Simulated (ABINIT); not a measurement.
TiSe:

```
Ti Se
1.0
     3.40340    0.00000    0.00000
     0.00000    3.40340    0.00000
     0.00000    0.00000    3.40340
Ti Se
1 1
Direct
  0.00000 0.00000 0.00000
  0.50000 0.50000 0.50000
```

The cell comes from a database or a generator and needn't be the stable form of this composition.

| Quantity | Value |
| --- | --- |
| Program | ABINIT 10.8.3 (patched build) |
| Task | single point |
| Functional | PBE |
| Potentials or basis | JTH PAW PBE v2.0 |
| Cutoff | 408 eV |
| k mesh | 8 × 8 × 8 |
| Occupations | fermi-dirac, width 0.05 eV |
| Spin | no spin polarisation |

On this cell: pressure -14.1 GPa; largest force zero by symmetry; band gap on the k mesh none (metal or under the smearing width).

The same run follows on a disturbed copy (atoms moved at random, drawn with an rms of 0.05 Å):

```
CELL_PARAMETERS angstrom
3.40340 0.00000 0.00000
0.00000 3.40340 0.00000
0.00000 0.00000 3.40340
ATOMIC_POSITIONS crystal
Ti 0.00967 0.00206 0.99725
Se 0.48782 0.50170 0.50027
```

What changes?

The energy (extrapolated to zero smearing) moves by -0.5 meV/atom; pressure -14.0 GPa; largest force 0.023 eV/Å; band gap on the k mesh none (metal or under the smearing width).

Forces on the atoms (eV/Å):
```
Ti   0.023  0.000 -0.002
Se  -0.023  0.000  0.002
```

Stress tensor (GPa, compression positive):
```
-13.88   0.01  -0.06
  0.01 -14.05   0.00
 -0.06   0.00 -14.04
```

Of two timed runs behind this (PBE single point; inputs of 2 atoms), the shorter took 13 s of wall time and the longer 65 s, on one thread of Arm Neoverse V1. Launch command: `abinit run.abi > log 2>&1`. The hosts were shared with other jobs, which can slow a run.
